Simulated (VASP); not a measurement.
Wanted: the native input for a VASP 6.6.1 run.

```yaml
Task: single point
Functional: PBE
Dispersion: D3(BJ)
Potentials_or_basis: VASP PAW PBE potentials, release 64 (Si, O, H)
Cutoff: 450 eV
k_mesh: 2 × 2 × 2
Occupations: gaussian, width 0.02 eV
Spin: no spin polarisation
Further_INCAR_settings: ALGO = Normal; EDIFF = 1e-06; NBANDS = 84
```

The structure of Si4HO8 (a cell with a defect) lies in POSCAR:

```
Si4HO8
1.0
    7.4000000000      0.0000000000      0.0000000000
    0.0000000000      7.4000000000      0.0000000000
    0.0000000000      0.0000000000      7.4000000000
Si O H
8 16 2
Direct
    0.0000000000      0.0000000000      0.0000000000
    0.0000000000      0.5000000000      0.5000000000
    0.5000000000      0.5000000000      0.0000000000
    0.5000000000      0.0000000000      0.5000000000
    0.7500000000      0.2500000000      0.7500000000
    0.2500000000      0.2500000000      0.2500000000
    0.2500000000      0.7500000000      0.7500000000
    0.7500000000      0.7500000000      0.2500000000
    0.1250000000      0.1250000000      0.1250000000
    0.8750000000      0.3750000000      0.6250000000
    0.3750000000      0.6250000000      0.8750000000
    0.6250000000      0.8750000000      0.3750000000
    0.3750000000      0.8750000000      0.6250000000
    0.8750000000      0.6250000000      0.3750000000
    0.6250000000      0.3750000000      0.8750000000
    0.1250000000      0.6250000000      0.6250000000
    0.8750000000      0.8750000000      0.1250000000
    0.3750000000      0.1250000000      0.3750000000
    0.3750000000      0.3750000000      0.1250000000
    0.8750000000      0.1250000000      0.8750000000
    0.6250000000      0.1250000000      0.6250000000
    0.1250000000      0.8750000000      0.8750000000
    0.1250000000      0.3750000000      0.3750000000
    0.6250000000      0.6250000000      0.1250000000
    0.4493243200      0.5000000000      0.5000000000
    0.5506756800      0.5000000000      0.5000000000
```

The cell was built by a generator and needn't be a form met in nature.

These files were run (other wordings do the same):

INCAR

```
ALGO     = Normal         # electronic algorithm
EDIFF    = 1E-6           # SCF threshold, eV
ENCUT    = 450            # plane-wave cutoff, eV
GGA      = PE             # functional
ISIF     = 2              # what is computed and relaxed
ISMEAR   = 0              # smearing method
IVDW     = 12             # dispersion correction
LASPH    = T              # aspherical terms in the spheres
LCHARG   = T              # write CHGCAR
LELF     = T              # ELF
LREAL    = F              # projectors in reciprocal space
LVHAR    = T            
LWAVE    = F              # write WAVECAR
NBANDS   = 84             # bands
NELM     = 100            # most SCF steps
PREC     = Accurate       # precision mode
SIGMA    = 0.02           # smearing width, eV
```

KPOINTS

```
k-points
0
Gamma
  2 2 2
```

Potentials or basis: VASP PAW PBE potentials, release 64 (Si, O, H).

Launch:

```bash
$ cat potpaw_PBE.64/Si/POTCAR potpaw_PBE.64/O/POTCAR potpaw_PBE.64/H/POTCAR > POTCAR
$ mpirun -np 1 vasp_std > vasp.out
```

Results of the run:

```
Largest force              : 0.092 eV/Å
Band gap on the k mesh     : 5.69 eV, indirect (least direct gap 5.71 eV)
Dispersion energy per atom : -0.099 eV
```

Caveat: the k mesh is coarse (spacing up to 0.42 Å⁻¹), so the values aren't converged.

Wall time 4.8 min on 1 thread of Intel(R) Xeon(R) Platinum 8488C (Sapphire Rapids) (shared host), peak memory 0.46 GiB.
